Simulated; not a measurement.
Level of theory: DFT PBE, scalar-relativistic, plane waves, PAW. Settings: cutoff 420 eV, Γ-centred meshes spaced at most about 0.3 Å⁻¹, and about 0.25 Å⁻¹ or finer for metals (2π included), Gaussian smearing. No spin polarisation.

Temperature and zero-point effects are left out.

Compare these two cells of CdTe2Pb3, each relaxed at this level.

A.

```
CELL_PARAMETERS angstrom
3.24387 -3.23059 0.00000
3.24387 3.23059 0.00000
-2.12509 0.00000 9.65328
ATOMIC_POSITIONS crystal
Cd 0.50000 0.50000 0.00000
Te 0.20459 0.20459 0.33831
Te 0.79541 0.79541 0.66168
Pb 0.00000 0.00000 0.00000
Pb 0.29162 0.29162 0.67195
Pb 0.70838 0.70838 0.32805
```

B.

```
CELL_PARAMETERS angstrom
4.60835 0.00000 0.00000
0.00000 4.60835 0.00000
0.00000 0.00000 9.22902
ATOMIC_POSITIONS crystal
Cd 0.50000 0.50000 0.00000
Te 0.50000 0.00000 0.32267
Te 0.00000 0.50000 0.67733
Pb 0.00000 0.00000 0.00000
Pb 0.50000 0.00000 0.67502
Pb 0.00000 0.50000 0.32498
```

Question: Which would you expect to be lower, and how large is the difference?

Answer: A is lower, by 22 meV/atom. A has space group C2/m (No. 12), 33.7 Å³/atom and no gap on its mesh; B has space group P-4m2 (No. 115), 32.7 Å³/atom and no gap. Counting Te atoms around Cd and Pb (those within 1.25 times the shortest such distance or 1.15 times the sum of covalent radii; a plus sign parts nearer from farther groups; the shortest distance is added where it is long for a bond; a slash parts the counts of unlike sites), A has Cd 2+6 from 4.2 Å, Pb 2/5 and B has Cd 4 from 3.8 Å, Pb 4 from 3.8 Å/5. The lower one is the more open, so pressure narrows the difference. In A, around Cd lie 6 Pb at 3.23–3.24 Å; Te has 6 Pb at 3.20–3.32 Å; Pb on a site of symmetry 2/m is surrounded by 4 Cd at 3.23–3.24 Å and 2 Te at 3.32 Å; 1 more site not described. In B, Cd has 4 Pb at 3.26 Å, 4 Te at 3.77 Å and 4 Pb at 3.78 Å; Te is surrounded by 5 Pb at 3.25–3.26 Å, 2 Cd at 3.77 Å and 2 Pb at 3.77 Å; Pb on a site of symmetry -4m2 has 4 Cd at 3.26 Å, 4 Te at 3.77 Å and 4 Pb at 3.78 Å; 1 more site not described. Origin: A, invented, then shaken at random and relaxed again; B, invented.

For metals, differences of a few meV/atom aren't resolved. Spin–orbit coupling, which can matter for Pb and Te, is left out. Cells relaxed within their symmetry can be saddle points.
